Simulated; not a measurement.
Theory: DFT PBE, scalar-relativistic, plane waves, PAW. All cells share a 420 eV cutoff and Γ-centred k meshes spaced at most about 0.3 Å⁻¹ (about 0.25 or finer for metals, 2π included). No spin polarisation in the final relaxations.

These are static total energies at zero pressure. All come from trial cells, and lower structures may exist.

Problem. Order these relaxed structures of Sn3Br by energy, lowest first, with the energy over the lowest of them.
A.

```
Sn Br
1.0
     6.77394    0.00000    0.00000
    -3.38697    5.86641    0.00000
     0.00000    0.00000    5.75318
Sn Br
6 2
Direct
  0.16056 0.32112 0.25000
  0.16056 0.83944 0.25000
  0.67888 0.83944 0.25000
  0.83944 0.67888 0.75000
  0.83944 0.16056 0.75000
  0.32112 0.16056 0.75000
  0.33333 0.66667 0.75000
  0.66667 0.33333 0.25000
```

B.

```
Sn Br
1.0
     5.73425    0.00000    0.00000
     0.00000    5.73425    0.00000
     0.00000    0.00000    5.73425
Sn Br
3 1
Direct
  0.50000 0.00000 0.00000
  0.00000 0.50000 0.00000
  0.00000 0.00000 0.50000
  0.00000 0.00000 0.00000
```

C.

```
Sn Br
1.0
     6.48118    0.00000    0.00000
    -3.24059    5.61286    0.00000
     0.00000    0.00000    3.25506
Sn Br
3 1
Direct
  0.50000 0.00000 0.00000
  0.00000 0.50000 0.00000
  0.50000 0.50000 0.00000
  0.00000 0.00000 0.00000
```

D.

```
Sn Br
1.0
     6.17004    0.00000    0.00000
     0.00000    6.17004    0.00000
     0.00000    0.00000    6.17004
Sn Br
6 2
Direct
  0.25000 0.00000 0.50000
  0.50000 0.75000 0.00000
  0.75000 0.00000 0.50000
  0.50000 0.25000 0.00000
  0.00000 0.50000 0.75000
  0.00000 0.50000 0.25000
  0.00000 0.00000 0.00000
  0.50000 0.50000 0.50000
```

Solution. C (0 meV/atom), A (89 meV/atom), D (117 meV/atom), B (837 meV/atom). Forms: C P6/mmm; A P6_3/mmc; D Pm-3n; B anti-ReO3 type, Pm-3m. Counting Sn atoms around Br (those within 1.25 times the shortest such distance or 1.15 times the sum of covalent radii; the shortest distance is added where it is long for a bond): C has Br 6 from 3.2 Å; A has Br 12 from 3.4 Å; D has Br 12 from 3.4 Å; B has Br 6.

In P6/mmm, Pm-3m an odd number of electrons in the primitive cell allows no gap without spin; a larger cell or a magnetic state could open one. A magnetic state wasn't ruled out in cells without spin, among them Pm-3m. Cells relaxed within their symmetry can be saddle points. Some candidate types were left out of the draw beforehand, so a known form may be missing.

Run times: 4 of the runs behind this (PBE cell relaxation; inputs of 4 to 8 atoms) took 25 to 94 s of wall time each, on one thread of Intel Xeon 6975P-C (Granite Rapids). Launch command: `dft run input.yaml --threads 1 --pin off --max-ram 2560MiB --backend cpu --events-out ev --progress --plain --runs-dir out`. The hosts were shared with other jobs. The program was a development build.
